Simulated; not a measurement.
The cell is built from the CdI2 type as a first guess.

NbTe₂: DFT, PBE, PAW with the program's default frozen-core files, scalar-relativistic.

The relaxation starts from this cell:

```
CELL_PARAMETERS angstrom
3.99789 0.00000 0.00000
-1.99895 3.46228 0.00000
0.00000 0.00000 6.39663
ATOMIC_POSITIONS crystal
Nb 0.00000 0.00000 0.00000
Te 0.33333 0.66667 0.25000
Te 0.66667 0.33333 0.75000
```

Output:

```
Engine: dft
Pseudopotentials: kind: paw
Pseudopotential: Nb, paw, valence charge 13, recommended cutoff 420 eV (normal)
Pseudopotential: Te, paw, valence charge 16, recommended cutoff 420 eV (normal)
Functional definition: PBE
  parameter kappa = 0.804
  parameter beta = 0.06672455060314922
  exchange = pbe_x(kappa = kappa, mu = beta*pi^2/3)
  correlation = pbe_c(beta = beta)
Crystal: 3 atoms, lattice volume = 88.541 Å³
Basis set: ecut = 420 eV, 1761 PW (Γ), exchange–correlation on 54×54×90 points (8 copies of the dense FFT grid, shifted against one another)
Bands: 27, of which v1, the nominal top of the filled ones, is band 23 counted from 1 (22 counted from 0)
Symmetry: 12 space group operations
Space group: P-3m1 (ITA 164), of the structure as read, at distance tolerance 4.5e-5 Å
k-points: 112 of 1008
Non-local potential: Nb, projectors of the file, l = 0: 3, l = 1: 2, l = 2: 2, l = 3: 1
Non-local potential: Te, projectors of the file, l = 0: 2, l = 1: 2, l = 2: 2, l = 3: 2
PAW form: soft (Blöchl's): semilocal exchange-correlation on the pseudo side does not see the compensation charge
PAW one-centre angular grid: Nb, 590 points (default); XC on 64 Gauss nodes
PAW one-centre angular grid: Te, 590 points (default); XC on 64 Gauss nodes
Initial density: superposition of atomic densities (neutral atoms: chi_scale 0, normalization atom), corrected by the library's trained network
Initial wavefunctions: pseudopotential atomic-orbital guess
Functional: x = pbe(κ = 0.804, μ = 0.2195149727645171), c = pbe(β = 0.06672455060314922)
SCF iter   1: F=—  HF=-18513.042255 eV  |F-HF|=—  |Δ(HF+E_count)|=         —  Δρ=3.52e-3  dr2=1.82e-2  ethr=1.77e-3  ⟨swp⟩=6.3  Hψ=13734  notcnv=0
preconditioner: auto → LDOS  [metal: Δε(μ)=0.008 eV  Ē_g=6.392 eV  σ=0.030 eV  W_gap=0.06  n_scr=22 (ndim 8)  ℏωp=16.3 eV  f_vac=0.028  D(μ)=5.10/eV (n_scr^D=42)  β→1.0]
SCF iter   2: F=—  HF=-18513.041650 eV  |F-HF|=—  |Δ(HF+E_count)|=   6.05e-4  Δρ=1.39e-3  dr2=3.87e-3  ethr=4.05e-5  ⟨swp⟩=2.8  Hψ=6403  notcnv=0
SCF iter   3: F=—  HF=-18513.041415 eV  |F-HF|=—  |Δ(HF+E_count)|=   2.35e-4  Δρ=7.27e-4  dr2=3.65e-4  ethr=8.59e-6  ⟨swp⟩=3.0  Hψ=5424  notcnv=0
SCF iter   4: F=—  HF=-18513.041236 eV  |F-HF|=—  |Δ(HF+E_count)|=   1.79e-4  Δρ=1.79e-4  dr2=5.63e-5  ethr=8.12e-7  ⟨swp⟩=2.0  Hψ=5444  notcnv=0
SCF iter   5: F=—  HF=-18513.041242 eV  |F-HF|=—  |Δ(HF+E_count)|=   5.41e-6  Δρ=4.37e-5  dr2=1.81e-6  ethr=1.25e-7  ⟨swp⟩=2.6  Hψ=5189  notcnv=0
SCF iter   6: F=—  HF=-18513.041242 eV  |F-HF|=—  |Δ(HF+E_count)|=   3.75e-8  Δρ=1.99e-5  dr2=3.74e-7  ethr=4.03e-9  ⟨swp⟩=2.0  Hψ=5452  notcnv=0
SCF iter   7: F=-18513.041242 eV  HF=-18513.041242 eV  |F-HF|=3.74e-9  |Δ(HF+E_count)|=   7.50e-8  Δρ=3.62e-6  dr2=9.37e-9  ethr=2.22e-10  ⟨swp⟩=5.0  Hψ=10543  notcnv=0
SCF 1 converged in 7 iterations: F = -18513.041242 eV  dr2 = 9.37e-9
  greatest PAW one-centre occupation: 0.998 electrons in one spin orbital (limit 2), on the Nb atom at site 0 (counted from 0), in its partial waves of l = 0
relax step   1: F+E_penalty+E_count = -18513.04124175 eV  Δ(F+E_penalty+E_count) = +0.000e0 eV  max|allowed force component| = 9.978e-1 eV/Å  Δτ_max = 0.0000 Å  P = -0.072 GPa  Ω = 88.541 Å³  (7 SCF iters, dr2 threshold 1.00e-7 eV, accepted)
Crystal: 3 atoms, lattice volume = 84.914 Å³
Basis set: ecut = 420 eV, 1677 PW (Γ), exchange–correlation on 54×54×90 points (8 copies of the dense FFT grid, shifted against one another)
Initial density: handed on by an earlier stage of this run
Initial wavefunctions: those handed on with the density
iter 1 solved again at ethr=3.78e-4 eV; its pass at ethr=3.10e-3 eV (dr2=1.70e-1 eV) is discarded
SCF iter   1: F=—  HF=-18513.298974 eV  |F-HF|=—  |Δ(HF+E_count)|=         —  Δρ=9.45e-3  dr2=1.72e-1  ethr=3.78e-4  ⟨swp⟩=1.0  Hψ=18784  notcnv=0
preconditioner: auto → Kerker (q_TF=auto, 2.454 Å⁻¹)  [metal: Δε(μ)=0.004 eV  Ē_g=6.329 eV  σ=0.030 eV  W_gap=0.03  n_scr=22 (ndim 8)  ℏωp=16.6 eV  f_vac=0.006  D(μ)=3.00/eV (n_scr^D=22)]
SCF iter   2: F=—  HF=-18513.281404 eV  |F-HF|=—  |Δ(HF+E_count)|=   1.76e-2  Δρ=5.47e-3  dr2=6.51e-2  ethr=3.78e-4  ⟨swp⟩=2.0  Hψ=3414  notcnv=0
SCF iter   3: F=—  HF=-18513.271908 eV  |F-HF|=—  |Δ(HF+E_count)|=   9.50e-3  Δρ=1.09e-3  dr2=3.07e-3  ethr=1.45e-4  ⟨swp⟩=2.4  Hψ=4330  notcnv=0
SCF iter   4: F=—  HF=-18513.271580 eV  |F-HF|=—  |Δ(HF+E_count)|=   3.29e-4  Δρ=4.93e-4  dr2=4.79e-4  ethr=6.82e-6  ⟨swp⟩=2.0  Hψ=3737  notcnv=0
SCF iter   5: F=—  HF=-18513.271600 eV  |F-HF|=—  |Δ(HF+E_count)|=   2.08e-5  Δρ=1.44e-4  dr2=4.75e-5  ethr=1.07e-6  ⟨swp⟩=2.0  Hψ=3828  notcnv=0
SCF iter   6: F=—  HF=-18513.271634 eV  |F-HF|=—  |Δ(HF+E_count)|=   3.38e-5  Δρ=5.29e-5  dr2=3.59e-6  ethr=1.06e-7  ⟨swp⟩=2.0  Hψ=3996  notcnv=0
SCF iter   7: F=—  HF=-18513.271636 eV  |F-HF|=—  |Δ(HF+E_count)|=   1.80e-6  Δρ=2.25e-5  dr2=5.89e-7  ethr=7.97e-9  ⟨swp⟩=2.0  Hψ=5423  notcnv=0
SCF iter   8: F=-18513.271636 eV  HF=-18513.271636 eV  |F-HF|=4.74e-8  |Δ(HF+E_count)|=   4.63e-7  Δρ=7.49e-6  dr2=6.90e-8  ethr=6.67e-10  ⟨swp⟩=5.0  Hψ=10014  notcnv=0
SCF 2 converged in 8 iterations: F = -18513.271636 eV  dr2 = 6.90e-8
relax step   2: F+E_penalty+E_count = -18513.27163648 eV  Δ(F+E_penalty+E_count) = -2.304e-1 eV  max|allowed force component| = 8.520e-1 eV/Å  Δτ_max = 0.1947 Å  P = -5.211 GPa  Ω = 84.914 Å³  energy of the carried Pulay correction = +5.682e-4 eV  (8 SCF iters, dr2 threshold 3.00e-7 eV, accepted)
Crystal: 3 atoms, lattice volume = 80.359 Å³
Basis set: ecut = 420 eV, 1559 PW (Γ), exchange–correlation on 54×54×90 points (8 copies of the dense FFT grid, shifted against one another)
iter 1 solved again at ethr=7.24e-4 eV; its pass at ethr=3.10e-3 eV (dr2=3.26e-1 eV) is discarded
SCF iter   1: F=—  HF=-18513.487074 eV  |F-HF|=—  |Δ(HF+E_count)|=         —  Δρ=9.73e-3  dr2=3.30e-1  ethr=7.24e-4  ⟨swp⟩=1.0  Hψ=16659  notcnv=0
preconditioner: auto → Kerker (q_TF=auto, 2.477 Å⁻¹)  [metal: Δε(μ)=0.006 eV  Ē_g=6.611 eV  σ=0.030 eV  W_gap=0.05  n_scr=22 (ndim 8)  ℏωp=17.1 eV  f_vac=0.009  D(μ)=2.87/eV (n_scr^D=22)]
SCF iter   2: F=—  HF=-18513.464532 eV  |F-HF|=—  |Δ(HF+E_count)|=   2.25e-2  Δρ=5.64e-3  dr2=1.28e-1  ethr=7.24e-4  ⟨swp⟩=1.1  Hψ=3039  notcnv=0
SCF iter   3: F=—  HF=-18513.449905 eV  |F-HF|=—  |Δ(HF+E_count)|=   1.46e-2  Δρ=9.03e-4  dr2=2.47e-3  ethr=2.85e-4  ⟨swp⟩=2.0  Hψ=3652  notcnv=0
SCF iter   4: F=—  HF=-18513.449902 eV  |F-HF|=—  |Δ(HF+E_count)|=   2.91e-6  Δρ=3.31e-4  dr2=1.69e-4  ethr=5.48e-6  ⟨swp⟩=2.0  Hψ=3752  notcnv=0
SCF iter   5: F=—  HF=-18513.449947 eV  |F-HF|=—  |Δ(HF+E_count)|=   4.49e-5  Δρ=1.07e-4  dr2=3.56e-5  ethr=3.76e-7  ⟨swp⟩=2.0  Hψ=3960  notcnv=0
SCF iter   6: F=—  HF=-18513.449954 eV  |F-HF|=—  |Δ(HF+E_count)|=   6.35e-6  Δρ=3.92e-5  dr2=1.90e-6  ethr=7.90e-8  ⟨swp⟩=2.0  Hψ=3843  notcnv=0
[...]
basis re-selected at this cell: Δ(F+E_penalty+E_count) = -1.442e-3 eV, ΔP = +0.045 GPa vs the last step (what re-selecting the basis moved, of the pressure what is left beyond the Pulay correction that the steps carried, after the strain that the cell walked since its last selection, with what the two solves' SCF thresholds leave and, on support functions, any second-order correction that the steps lacked; it is no measure of the basis error at this ecutwfc). The dense FFT grid was sized anew with the basis: this SCF ran on 25×25×50 points, the steps before it on 27×27×45, so part of this shift can come from that change (see relax.cell in the input reference). This SCF's stress stands 1.51e-1 GPa from its target on what of the cell is left free (relax.cell.stress_tol is 5.00e-2 GPa) and its largest allowed force component is 2.76e-4 eV/Å (relax.f_tol is 5.00e-3 eV/Å): not within both, so this SCF does not close the relaxation
Crystal: 3 atoms, lattice volume = 86.179 Å³
Basis set: ecut = 420 eV, 1729 PW (Γ), exchange–correlation on 50×50×100 points (8 copies of the dense FFT grid, shifted against one another)
iter 1 solved again at ethr=2.80e-6 eV; its pass at ethr=3.10e-3 eV (dr2=1.26e-3 eV) is discarded
SCF iter   1: F=—  HF=-18513.479811 eV  |F-HF|=—  |Δ(HF+E_count)|=         —  Δρ=9.87e-4  dr2=1.17e-3  ethr=2.80e-6  ⟨swp⟩=2.0  Hψ=18989  notcnv=0
preconditioner: auto → LDOS  [metal: Δε(μ)=0.016 eV  Ē_g=6.656 eV  σ=0.030 eV  W_gap=0.13  n_scr=22 (ndim 8)  ℏωp=16.5 eV  f_vac=0.049  D(μ)=2.42/eV (n_scr^D=22)  β→1.0]
SCF iter   2: F=—  HF=-18513.479818 eV  |F-HF|=—  |Δ(HF+E_count)|=   6.83e-6  Δρ=8.16e-4  dr2=1.10e-3  ethr=2.60e-6  ⟨swp⟩=2.0  Hψ=5902  notcnv=0
SCF iter   3: F=—  HF=-18513.479537 eV  |F-HF|=—  |Δ(HF+E_count)|=   2.80e-4  Δρ=1.20e-4  dr2=1.29e-5  ethr=2.45e-6  ⟨swp⟩=2.0  Hψ=5449  notcnv=0
SCF iter   4: F=—  HF=-18513.479566 eV  |F-HF|=—  |Δ(HF+E_count)|=   2.82e-5  Δρ=2.94e-5  dr2=5.85e-7  ethr=2.86e-8  ⟨swp⟩=2.0  Hψ=5348  notcnv=0
SCF iter   5: F=—  HF=-18513.479566 eV  |F-HF|=—  |Δ(HF+E_count)|=   3.38e-8  Δρ=8.76e-6  dr2=1.27e-7  ethr=1.27e-10  ⟨swp⟩=5.2  Hψ=11759  notcnv=0
SCF iter   6: F=-18513.479566 eV  HF=-18513.479566 eV  |F-HF|=6.15e-10  |Δ(HF+E_count)|=   7.07e-9  Δρ=2.03e-6  dr2=1.94e-9  ethr=1.27e-10  ⟨swp⟩=4.4  Hψ=9557  notcnv=0
SCF 9 converged in 6 iterations: F = -18513.479566 eV  dr2 = 1.94e-9
relax step   9: F+E_penalty+E_count = -18513.47956566 eV  Δ(F+E_penalty+E_count) = -4.219e-4 eV  max|allowed force component| = 1.891e-3 eV/Å  Δτ_max = 0.0141 Å  P = +0.030 GPa  Ω = 86.179 Å³  energy of the carried Pulay correction = -1.129e-4 eV  (6 SCF iters, dr2 threshold 5.69e-8 eV, accepted)
Crystal: 3 atoms, lattice volume = 86.514 Å³
iter 1 solved again at ethr=6.18e-7 eV; its pass at ethr=3.10e-3 eV (dr2=2.78e-4 eV) is discarded
SCF iter   1: F=—  HF=-18513.479647 eV  |F-HF|=—  |Δ(HF+E_count)|=         —  Δρ=4.33e-4  dr2=2.24e-4  ethr=6.18e-7  ⟨swp⟩=3.1  Hψ=16338  notcnv=0
preconditioner: auto → LDOS  [metal: Δε(μ)=0.025 eV  Ē_g=6.654 eV  σ=0.030 eV  W_gap=0.20  n_scr=22 (ndim 8)  ℏωp=16.5 eV  f_vac=0.052  D(μ)=2.37/eV (n_scr^D=22)  β→1.0]
SCF iter   2: F=—  HF=-18513.479648 eV  |F-HF|=—  |Δ(HF+E_count)|=   9.75e-7  Δρ=3.56e-4  dr2=2.13e-4  ethr=4.97e-7  ⟨swp⟩=2.0  Hψ=5440  notcnv=0
SCF iter   3: F=—  HF=-18513.479594 eV  |F-HF|=—  |Δ(HF+E_count)|=   5.41e-5  Δρ=5.30e-5  dr2=2.51e-6  ethr=4.74e-7  ⟨swp⟩=2.0  Hψ=5428  notcnv=0
SCF iter   4: F=—  HF=-18513.479626 eV  |F-HF|=—  |Δ(HF+E_count)|=   3.26e-5  Δρ=1.32e-5  dr2=1.21e-7  ethr=5.59e-9  ⟨swp⟩=2.0  Hψ=5435  notcnv=0
SCF iter   5: F=—  HF=-18513.479626 eV  |F-HF|=—  |Δ(HF+E_count)|=  2.87e-10  Δρ=3.96e-6  dr2=2.54e-8  ethr=3.40e-11  ⟨swp⟩=5.2  Hψ=11556  notcnv=0
SCF iter   6: F=-18513.479626 eV  HF=-18513.479626 eV  |F-HF|=1.42e-10  |Δ(HF+E_count)|=   1.03e-9  Δρ=9.17e-7  dr2=3.83e-10  ethr=3.40e-11  ⟨swp⟩=4.2  Hψ=9521  notcnv=0
SCF 10 converged in 6 iterations: F = -18513.479626 eV  dr2 = 3.83e-10
relax step  10: F+E_penalty+E_count = -18513.47962624 eV  Δ(F+E_penalty+E_count) = -6.058e-5 eV  max|allowed force component| = 5.905e-3 eV/Å  Δτ_max = 0.0059 Å  P = -0.006 GPa  Ω = 86.514 Å³  energy of the carried Pulay correction = -1.646e-4 eV  (6 SCF iters, dr2 threshold 1.53e-8 eV, accepted)
Crystal: 3 atoms, lattice volume = 86.742 Å³
iter 1 solved again at ethr=3.09e-7 eV; its pass at ethr=3.10e-3 eV (dr2=1.39e-4 eV) is discarded
SCF iter   1: F=—  HF=-18513.479622 eV  |F-HF|=—  |Δ(HF+E_count)|=         —  Δρ=3.06e-4  dr2=1.24e-4  ethr=3.09e-7  ⟨swp⟩=3.0  Hψ=15772  notcnv=0
preconditioner: auto → LDOS  [metal: Δε(μ)=0.027 eV  Ē_g=6.654 eV  σ=0.030 eV  W_gap=0.22  n_scr=22 (ndim 8)  ℏωp=16.4 eV  f_vac=0.055  D(μ)=2.34/eV (n_scr^D=22)  β→1.0]
SCF iter   2: F=—  HF=-18513.479622 eV  |F-HF|=—  |Δ(HF+E_count)|=   6.96e-7  Δρ=2.61e-4  dr2=1.22e-4  ethr=2.76e-7  ⟨swp⟩=2.0  Hψ=5440  notcnv=0
SCF iter   3: F=—  HF=-18513.479592 eV  |F-HF|=—  |Δ(HF+E_count)|=   3.02e-5  Δρ=3.65e-5  dr2=1.19e-6  ethr=2.70e-7  ⟨swp⟩=2.0  Hψ=5427  notcnv=0
SCF iter   4: F=—  HF=-18513.479625 eV  |F-HF|=—  |Δ(HF+E_count)|=   3.26e-5  Δρ=9.55e-6  dr2=6.27e-8  ethr=2.65e-9  ⟨swp⟩=2.0  Hψ=5435  notcnv=0
SCF iter   5: F=—  HF=-18513.479625 eV  |F-HF|=—  |Δ(HF+E_count)|=   4.77e-9  Δρ=2.89e-6  dr2=1.30e-8  ethr=1.39e-10  ⟨swp⟩=2.0  Hψ=5444  notcnv=0
SCF iter   6: F=-18513.479625 eV  HF=-18513.479625 eV  |F-HF|=6.91e-11  |Δ(HF+E_count)|=  2.15e-10  Δρ=6.46e-7  dr2=1.89e-10  ethr=4.84e-12  ⟨swp⟩=3.4  Hψ=11193  notcnv=0
SCF 11 converged in 6 iterations: F = -18513.479625 eV  dr2 = 1.89e-10
relax step  11: F+E_penalty+E_count = -18513.47962478 eV  Δ(F+E_penalty+E_count) = +1.459e-6 eV  max|allowed force component| = 1.124e-5 eV/Å  Δτ_max = 0.0045 Å  P = +0.002 GPa  Ω = 86.742 Å³  energy of the carried Pulay correction = -1.996e-4 eV  (6 SCF iters, dr2 threshold 2.18e-9 eV, accepted)
Crystal: 3 atoms, lattice volume = 86.868 Å³
iter 1 solved again at ethr=9.38e-8 eV; its pass at ethr=3.10e-3 eV (dr2=4.22e-5 eV) is discarded
SCF iter   1: F=—  HF=-18513.479585 eV  |F-HF|=—  |Δ(HF+E_count)|=         —  Δρ=1.78e-4  dr2=3.40e-5  ethr=9.38e-8  ⟨swp⟩=3.1  Hψ=16259  notcnv=0
preconditioner: auto → LDOS  [metal: Δε(μ)=0.027 eV  Ē_g=6.654 eV  σ=0.030 eV  W_gap=0.22  n_scr=22 (ndim 8)  ℏωp=16.4 eV  f_vac=0.057  D(μ)=2.33/eV (n_scr^D=22)  β→1.0]
SCF iter   2: F=—  HF=-18513.479618 eV  |F-HF|=—  |Δ(HF+E_count)|=   3.28e-5  Δρ=1.43e-4  dr2=3.29e-5  ethr=7.56e-8  ⟨swp⟩=2.0  Hψ=5440  notcnv=0
SCF iter   3: F=—  HF=-18513.479609 eV  |F-HF|=—  |Δ(HF+E_count)|=   8.49e-6  Δρ=2.41e-5  dr2=5.72e-7  ethr=7.30e-8  ⟨swp⟩=2.0  Hψ=5431  notcnv=0
SCF iter   4: F=—  HF=-18513.479610 eV  |F-HF|=—  |Δ(HF+E_count)|=   8.30e-7  Δρ=4.77e-6  dr2=1.60e-8  ethr=1.27e-9  ⟨swp⟩=2.0  Hψ=5435  notcnv=0
SCF iter   5: F=—  HF=-18513.479610 eV  |F-HF|=—  |Δ(HF+E_count)|=   3.70e-9  Δρ=1.48e-6  dr2=3.91e-9  ethr=3.56e-11  ⟨swp⟩=2.0  Hψ=5454  notcnv=0
SCF iter   6: F=—  HF=-18513.479610 eV  |F-HF|=—  |Δ(HF+E_count)|=  4.91e-10  Δρ=3.32e-7  dr2=5.89e-11  ethr=8.68e-12  ⟨swp⟩=3.0  Hψ=5518  notcnv=0
SCF iter   7: F=-18513.479610 eV  HF=-18513.479610 eV  |F-HF|=7.28e-12  |Δ(HF+E_count)|=  2.18e-11  Δρ=9.09e-8  dr2=7.17e-12  ethr=1.00e-12  ⟨swp⟩=6.0  Hψ=13527  notcnv=0
SCF 12 converged in 7 iterations: F = -18513.479610 eV  dr2 = 7.17e-12
relax step  12: F+E_penalty+E_count = -18513.47961002 eV  Δ(F+E_penalty+E_count) = +1.476e-5 eV  max|allowed force component| = 1.124e-3 eV/Å  Δτ_max = 0.0025 Å  P = +0.000 GPa  Ω = 86.868 Å³  energy of the carried Pulay correction = -2.189e-4 eV  (7 SCF iters, accepted)
iter 1 solved again at ethr=1.49e-7 eV; its pass at ethr=3.10e-3 eV (dr2=6.71e-5 eV) is discarded
SCF iter   1: F=—  HF=-18513.479169 eV  |F-HF|=—  |Δ(HF+E_count)|=         —  Δρ=1.94e-4  dr2=7.77e-7  ethr=1.49e-7  ⟨swp⟩=3.2  Hψ=21557  notcnv=0
SCF iter   2: F=—  HF=-18513.479830 eV  |F-HF|=—  |Δ(HF+E_count)|=   6.60e-4  Δρ=6.31e-6  dr2=1.14e-7  ethr=1.73e-9  ⟨swp⟩=2.5  Hψ=5620  notcnv=0
SCF iter   3: F=—  HF=-18513.479830 eV  |F-HF|=—  |Δ(HF+E_count)|=   2.93e-9  Δρ=2.82e-6  dr2=1.69e-8  ethr=2.54e-10  ⟨swp⟩=2.0  Hψ=5410  notcnv=0
SCF iter   4: F=—  HF=-18513.479830 eV  |F-HF|=—  |Δ(HF+E_count)|=   1.65e-8  Δρ=6.15e-7  dr2=2.47e-10  ethr=3.76e-11  ⟨swp⟩=2.0  Hψ=4969  notcnv=0
SCF iter   5: F=—  HF=-18513.479830 eV  |F-HF|=—  |Δ(HF+E_count)|=  2.62e-10  Δρ=3.22e-7  dr2=1.02e-10  ethr=1.00e-12  ⟨swp⟩=7.2  Hψ=15268  notcnv=0
SCF iter   6: F=-18513.479830 eV  HF=-18513.479830 eV  |F-HF|=1.09e-11  |Δ(HF+E_count)|=  3.64e-12  Δρ=1.51e-7  dr2=1.68e-11  ethr=1.00e-12  ⟨swp⟩=5.6  Hψ=13380  notcnv=0
SCF 13 converged in 6 iterations: F = -18513.479830 eV  dr2 = 1.68e-11
relax step  13: F+E_penalty+E_count = -18513.47982963 eV  Δ(F+E_penalty+E_count) = -2.196e-4 eV  max|allowed force component| = 1.160e-3 eV/Å  Δτ_max = 0.0000 Å  P = -0.000 GPa  Ω = 86.868 Å³  stress off target by 8.34e-3 GPa  SCF on the basis re-selected at this cell (its energy is not comparable with the rows above)  (6 SCF iters)
basis re-selected at this cell: Δ(F+E_penalty+E_count) = -2.196e-4 eV, ΔP = -0.000 GPa vs the last step (what re-selecting the basis moved, of the pressure what is left beyond the Pulay correction that the steps carried, after the strain that the cell walked since its last selection, with what the two solves' SCF thresholds leave and, on support functions, any second-order correction that the steps lacked; it is no measure of the basis error at this ecutwfc). This SCF's stress stands 8.34e-3 GPa from its target on what of the cell is left free (relax.cell.stress_tol is 5.00e-2 GPa) and its largest allowed force component is 1.16e-3 eV/Å (relax.f_tol is 5.00e-3 eV/Å): within both
SCF converged after 6 iterations
Free energy (F): -18513.479830 eV
Harris-Foulkes:  -18513.479830 eV  (|F-HF|=1.09e-11)
Internal energy: -18513.472897 eV  (E = F + TS)
E sigma→0 (E₀):  -18513.476363 eV
Entropy (-TS):   -0.006933 eV (-2.311 meV/atom)
Fermi energy:    10.435605 eV
--- Per-component energies (eV) ---
  E_band       = -641.512170
  E_kinetic    = 753.602077
  E_local      = -3878.855659  (includes V_loc(G=0)·N_el)
  E_nonlocal   = -500.249041
  E_hartree    = 2136.188730
  E_xc         = -423.434404
  E_vxc        = -420.367238  (∫ρ·V_xc dr)
  E_paw        = -12398.586422  (= ΣΔE_a)
  E_vpaw       = -868.019388  (= ΣTr[D̂ρ^β])
  E_aug_tail   = -0.000341  (compensation charges beyond the density's cutoff)
  E_ewald      = -4202.137837
  E_smearing   = -0.006933  (= −TS)
  E_closure    = 0.000000  (closes the sum)
  Σ components = -18513.479830   (vs F -18513.479830, Δ=0.00e0)
--- Forces (eV/Å), atoms counted from 1 ---
  atom   1  Nb     0.00000000     0.00000000     0.00000000
  atom   2  Te    -0.00000000    -0.00000000    -0.00115972
  atom   3  Te    -0.00000000     0.00000000     0.00115972
  max |Σ_I F_I| component: 2.31e-18 eV/Å
--- Stress (GPa, compression-positive) ---
        0.003877       0.000000       0.000000
        0.000000       0.003877      -0.000000
        0.000000      -0.000000      -0.008335
  P = ⅓ Tr σ = -0.0002 GPa (-0.002 kbar)
--- Relaxed structure (11 steps of the walk, 11 accepted, 2 SCFs on fresh bases) ---
  F+E_penalty+E_count = -18513.47982963 eV   max|allowed force component| = 1.160e-3 eV/Å   (the final SCF, on the basis selected at the relaxed cell)
  cell:  # Å, volume = 86.8680 Å³
    - [3.682901744287712, 0.0, 9.213451247093611e-34]
    - [-1.841450872143856, 3.189486470195179, -4.649691051523736e-33]
    - [1.4741521995390887e-33, -7.739299047580219e-33, 7.395180118073809]
  atoms:
    - { symbol: Nb, position: [1.1271939787542108e-34, 2.3601859131616235e-34, -3.615911211927187e-19] }
    - { symbol: Te, position: [0.3333333333333333, 0.6666666666666666, 0.24930097206031113] }
    - { symbol: Te, position: [0.6666666666666666, 0.3333333333333333, 0.750699027939689] }
```

Spin polarisation is left out, and whether a magnetic state lies lower isn't shown here.

Time and hardware: the run behind this (3 atoms in its input) took 2.6 min on one thread (processor not recorded). Command: `dft run input.yaml --threads 1 --pin off --max-ram 3072MiB --backend cpu --events-out ev --progress --plain --runs-dir out`. The program was a development build.
